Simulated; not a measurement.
# Two states of NiF2

```yaml
crystal:
  lattice:
    - [4.53948, 0.00000, 0.00000]
    - [0.00000, 4.53948, 0.00000]
    - [0.00000, 0.00000, 2.98404]
  atoms:
    - { symbol: Ni, position: [0.00000, 0.00000, 0.00000] }
    - { symbol: Ni, position: [0.50000, 0.50000, 0.50000] }
    - { symbol: F, position: [0.30400, 0.30400, 0.00000] }
    - { symbol: F, position: [0.69600, 0.69600, 0.00000] }
    - { symbol: F, position: [0.80400, 0.19600, 0.50000] }
    - { symbol: F, position: [0.19600, 0.80400, 0.50000] }
```

Single point with r2SCAN. Cutoff 500 eV, PAW datasets, 5×5×8 Γ-centred k mesh, fermi-dirac filling (width 0.1 eV).

State A: Ni1 up, Ni2 up (collinear spin). State B: Ni1 up, Ni2 down (collinear spin).

**Question.** Compare the two self-consistent states.

**Answer.** State B is lower by 13.1 meV an atom at zero smearing.

```json
{"state": "A", "free energy (meV/atom)": "13.1", "largest moment in a small sphere (μB)": "1.72", "net moment (μB/cell)": "4.00", "gap on mesh (eV)": "2.48", "pressure (GPa)": "12.2", "largest force (eV/Å)": "0.24"}
{"state": "B", "free energy (meV/atom)": "0.0", "largest moment in a small sphere (μB)": "1.69", "net moment (μB/cell)": "0.00", "gap on mesh (eV)": "3.13", "pressure (GPa)": "11.6", "largest force (eV/Å)": "0.28"}
```

Origin: a known structure type with other elements, at an estimated volume, so it need not be a known compound. Caveats: atoms or cell far from equilibrium; gaps of Fe, Co and Ni magnets come out low on these datasets; an odd or shifted mesh can miss the band edges, so this level's true gap may be smaller.

Run times: of two timed runs behind this (inputs of 6 atoms), the shorter took 76 s of wall time and the longer 98 s, on one thread (processor not recorded). The program was a development build.
